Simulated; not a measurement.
A run on AlGa₃Sb₄ as one 8-atom ordering (P-4m2) on the zincblende lattice left the output below. The starting cell was estimated from covalent radii.

The cell given to it:
```
CELL_PARAMETERS angstrom
4.21541 0.00000 0.00000
0.00000 4.21541 0.00000
0.00000 0.00000 11.92298
ATOMIC_POSITIONS crystal
Al 0.00000 0.00000 0.00000
Sb 0.00000 0.50000 0.12500
Ga 0.50000 0.50000 0.25000
Sb 0.50000 0.00000 0.37500
Ga 0.00000 0.00000 0.50000
Sb 0.00000 0.50000 0.62500
Ga 0.50000 0.50000 0.75000
Sb 0.50000 0.00000 0.87500
```

The log, with set-up remarks and timings taken out:
```
Crystal: 8 atoms, lattice volume = 211.867 Å³
Basis set: ecut = 420 eV, 4115 PW (Γ)
Bands: 62, of which v1, the nominal top of the filled ones, is band 51 counted from 1 (50 counted from 0)
Symmetry: 8 space group operations
Space group: P-4m2 (ITA 115)
k-points: 20 of 72
preconditioner: auto → Resta (q_TF=auto, 2.415 Å⁻¹)  ε∞=3.3  [σ=0.020 eV  ℏωp=20.1 eV]
relax step 1: F+E_penalty+E_count = -37825.19617290 eV  max|allowed force component| = 4.273e-2 eV/Å  Δτ_max = 0.0000 Å  P = +7.752 GPa  Ω = 211.867 Å³
relax step 2: F+E_penalty+E_count = -37825.79021205 eV  max|allowed force component| = 5.132e-2 eV/Å  Δτ_max = 0.0128 Å  P = -0.556 GPa  Ω = 243.589 Å³
relax step 3: F+E_penalty+E_count = -37825.79670832 eV  max|allowed force component| = 7.714e-3 eV/Å  Δτ_max = 0.0106 Å  P = -0.159 GPa  Ω = 241.202 Å³
relax step 4: F+E_penalty+E_count = -37825.79741500 eV  max|allowed force component| = 2.818e-3 eV/Å  Δτ_max = 0.0024 Å  P = -0.008 GPa  Ω = 240.300 Å³
relax step 5: F+E_penalty+E_count = -37825.80385370 eV  max|allowed force component| = 2.753e-3 eV/Å  Δτ_max = 0.0000 Å  P = -0.004 GPa  Ω = 240.300 Å³  (SCF on a basis re-selected at this cell)
Free energy (F): -37825.803854 eV
Internal energy: -37825.802910 eV  (E = F + TS)
E sigma→0 (E₀):  -37825.803382 eV
Entropy (-TS):   -0.000943 eV (-0.118 meV/atom)
Fermi energy:    6.817386 eV
--- Forces (eV/Å), atoms counted from 1 ---
  atom   1  Al      0.00000      0.00000      0.00000
  atom   2  Sb      0.00000      0.00000      0.00106
  atom   3  Ga      0.00000      0.00000    -0.00240
  atom   4  Sb      0.00000      0.00000      0.00275
  atom   5  Ga      0.00000      0.00000      0.00000
  atom   6  Sb      0.00000      0.00000    -0.00275
  atom   7  Ga      0.00000      0.00000      0.00240
  atom   8  Sb      0.00000      0.00000    -0.00106
--- Stress (GPa, compression-positive) ---
       -0.006250       0.000000       0.000000
        0.000000      -0.006250       0.000000
        0.000000       0.000000       0.001640
  P = ⅓ Tr σ = -0.0036 GPa (-0.036 kbar)
--- Relaxed structure (4 steps of the walk, 4 accepted, 1 SCFs on fresh bases) ---
  F+E_penalty+E_count = -37825.80385370 eV   max|allowed force component| = 2.753e-3 eV/Å
  cell:  # Å, volume = 240.3004 Å³
    - [4.403856, 0.000000, 0.000000]
    - [0.000000, 4.403856, 0.000000]
    - [0.000000, 0.000000, 12.390485]
  atoms:
    - { symbol: Al, position: [0.000000, 0.000000, 0.000000] }
    - { symbol: Sb, position: [0.000000, 0.500000, 0.125194] }
    - { symbol: Ga, position: [0.500000, 0.500000, 0.250449] }
    - { symbol: Sb, position: [0.500000, 0.000000, 0.375175] }
    - { symbol: Ga, position: [0.000000, 0.000000, 0.500000] }
    - { symbol: Sb, position: [0.000000, 0.500000, 0.624825] }
    - { symbol: Ga, position: [0.500000, 0.500000, 0.749551] }
    - { symbol: Sb, position: [0.500000, 0.000000, 0.874806] }
```

Q: Reconstruct the input.

A:
```yaml
crystal:
  # lattice and atoms as above
kpoints:
  mp_grid: { grid: [6, 6, 2] }
hamiltonian:
  xc: pbe
scf:
  occupations: { method: fermi_dirac, width: 0.02 }
relax:
  f_tol: 0.005
  cell: {}
```
The relax steps with a changing cell volume need the relax block with cell. Close relatives of this functional can't be ruled out from these lines alone. Keys that aren't typed take their defaults; thresholds and the kind of smearing can't be read off these lines.

Command: `dft run input.yaml --threads 4 --pin off --max-ram 6451MiB --backend cpu --events-out ev --progress --plain --runs-dir out`. It took 28 s on 4 threads of Arm Neoverse V1, on a shared host; peak host memory 0.73 GiB.

Simulation only: spin-unpolarised, and no claim that this is the phase found in nature.
